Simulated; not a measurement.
**Ca2Ge2O5: input and output**

input.yaml

```yaml
crystal:
  lattice:
    - [2.403651, -1.758029, -4.408892]
    - [0.033206, 3.034669, -4.395742]
    - [3.306824, 1.779493, 4.379577]
  atoms:
    - { symbol: Ca, position: [0.337801, 0.401263, 0.099553] }
    - { symbol: Ca, position: [0.670427, 0.605408, 0.916715] }
    - { symbol: Ge, position: [0.140523, 0.156691, 0.499123] }
    - { symbol: Ge, position: [0.896452, 0.802318, 0.532039] }
    - { symbol: O, position: [0.579119, 0.920025, 0.688684] }
    - { symbol: O, position: [0.248919, 0.556148, 0.740375] }
    - { symbol: O, position: [0.441569, 0.022411, 0.246846] }
    - { symbol: O, position: [0.795601, 0.453326, 0.28956] }
    - { symbol: O, position: [0.113117, 0.816558, 0.272524] }
kpoints:
  mp_grid: { grid: [4, 4, 4], shift: [0.5, 0.0, 0.0] }
magnetization:
  spin_polarized: false
scf:
  occupations: { method: fermi_dirac }
  lower_state_search: "off"
  max_iter: 200
hamiltonian:
  pseudopotentials: { kind: paw }
  xc: r2scan
total_charge: 2
basis:
  ecutwfc: 500
  fft_grid_basis: typed
output:
  forces: true
  stress: true
  eigenvalues: true
  bader: true
  populations: true
  elf: true
  write_potential: true
  volumetric_format: npy
  dos:
    e_range: [-12, 8]
    de: 0.05
    projected: { site_lists: { Ca: [Ca], Ge: [Ge], O: [O] } }
checkpoint:
  read: saved_state
```

The run starts from an earlier solution of this cell. 

Excerpt of what it printed:

```
Pseudopotentials: kind: paw
Pseudopotential: Ca, paw, valence charge 10, recommended cutoff 500 eV (meta_gga), Ca.paw
Pseudopotential: Ge, paw, valence charge 14, recommended cutoff 500 eV (meta_gga), Ge.paw
Pseudopotential: O, paw, valence charge 6, recommended cutoff 500 eV (meta_gga), O.paw
Functional definition: r2SCAN
  exchange = r2scan_x(k0 = k0, k1 = k1, a1 = a1)
  correlation = r2scan_c
Crystal: 9 atoms, lattice volume = 120.541 Å³
Basis set: ecut = 500 eV, 3073 PW (Γ), exchange–correlation on 160×160×180 points (64 copies of the dense FFT grid, shifted against one another)
Bands: 47, of which v1, the nominal top of the filled ones, is band 38 counted from 1 (37 counted from 0)
Symmetry: 1 space group operations
Space group: P1 (ITA 1), of the structure as read, at distance tolerance 4.9e-5 Å
k-points: 32 of 64 (time reversal used)
Initial density: read from a saved state, or passed on in memory by an earlier SCF of this step, an earlier step, the calling program or the single point that the run made first
Functional: x = r2scan, c = r2scan; τ floored in thin density (d = 2e-4 eV/Å³)
SCF iter   1: F=-15110.3337 eV  Δρ=7.89e-3  dr2=5.14e-3  dr2_τ=3.10e-3
SCF iter   2: F=-15110.3389 eV  Δρ=9.15e-4  dr2=1.31e-3  dr2_τ=1.02e-4
SCF iter   3: F=-15110.3396 eV  Δρ=3.25e-4  dr2=9.82e-5  dr2_τ=2.18e-5
SCF iter   4: F=-15110.3397 eV  Δρ=1.54e-4  dr2=3.44e-5  dr2_τ=2.92e-6
SCF iter   5: F=-15110.3397 eV  Δρ=7.07e-5  dr2=8.08e-6  dr2_τ=1.73e-7
SCF iter   6: F=-15110.3397 eV  Δρ=2.45e-5  dr2=9.69e-7  dr2_τ=2.14e-8
SCF iter   7: F=-15110.3397 eV  Δρ=5.61e-6  dr2=4.36e-8  dr2_τ=2.29e-9
Free energy (F): -15110.3397 eV
Harris-Foulkes:  -15110.3397 eV  (|F-HF|=1.86e-8)
Internal energy: -15110.2397 eV  (E = F + TS)
E sigma→0 (E₀):  -15110.2897 eV
Entropy (-TS):   -0.1001 eV (-11.119 meV/atom)
Fermi energy:    6.9833 eV
--- Per-component energies (eV) ---
  E_band       = -623.0407
  E_kinetic    = 1628.5386
  E_local      = -8038.6334  (includes V_loc(G=0)·N_el)
  E_nonlocal   = 1207.0271
  E_hartree    = 3253.6390
  E_xc         = -757.9219
  E_vxc        = -1024.1666  (∫ρ·V_xc dr)
  E_paw        = -6599.9016  (= ΣΔE_a)
  E_vpaw       = -967.3583  (= ΣTr[D̂ρ^β])
  E_aug_tail   = 0.0049  (compensation charges beyond the density's cutoff)
  E_vtau       = 64.2657  (kinetic-family band-sum trace: ∫τ·v_τ [+ j·A + Jᵃ·Aᵃ] dr)
  E_ewald      = -5800.2198
  E_core_change = -2.7726  (= ΣΔE_core)
  E_smearing   = -0.1001  (= −TS)
  E_deformation_potential = 33.2303  (in the stress; not in F)
--- Forces (eV/Å), atoms counted from 1 ---
  atom   1  Ca     1.9855    -3.3129     0.0569
  atom   2  Ca     0.1939     0.8055    -1.0883
  atom   3  Ge    -0.3500    -2.2640    -6.2066
  atom   4  Ge    -2.9394     0.3740     3.1183
  atom   5  O      0.4467     1.2813    -0.5435
  atom   6  O     -3.2591     0.3755     1.6814
  atom   7  O      1.6401    -0.1091    -0.0142
  atom   8  O      2.9717    -0.8190    -0.1479
  atom   9  O     -0.6896     3.6687     3.1438
--- Stress (GPa, compression-positive) ---
        8.5978       8.0534      -1.4032
        8.0534      10.5763      -0.9607
       -1.4032      -0.9607       5.5587
  P = ⅓ Tr σ = 8.2443 GPa (82.443 kbar)
--- Löwdin populations: 9 sites ---
  site symbol       q [e]
     0     Ca      8.2154
     1     Ca      8.2232
     2     Ge     12.6479
     3     Ge     12.6840
     4      O      6.6958
     5      O      6.7734
     6      O      6.7169
     7      O      6.7641
     8      O      6.7272
  spilling = 0.0073 (of n_electrons = 76.0000)
--- Bader charges: 9 sites ---
  site symbol  charge [e]  shift [e]
     0     Ca      1.6232     0.0001
     1     Ca      1.6504     0.0004
     2     Ge      2.0852     0.0112
     3     Ge      2.0363     0.0093
     4      O     -1.0701     0.0040
     5      O     -1.1239     0.0044
     6      O     -0.9737     0.0004
     7      O     -1.1582     0.0052
     8      O     -1.0693     0.0069
```

Origin: a cell with a point defect, so it need not be a known compound. Caveats: many states at the Fermi level without spin polarisation, so a magnetic state may lie lower; the k mesh is coarse if the cell is a metal; atoms or cell far from equilibrium; charged cell with a uniform background.

Timing: the run behind this (9 atoms in its input) needed 47 s of wall time on 2 threads (processor not recorded). The program was a development build.
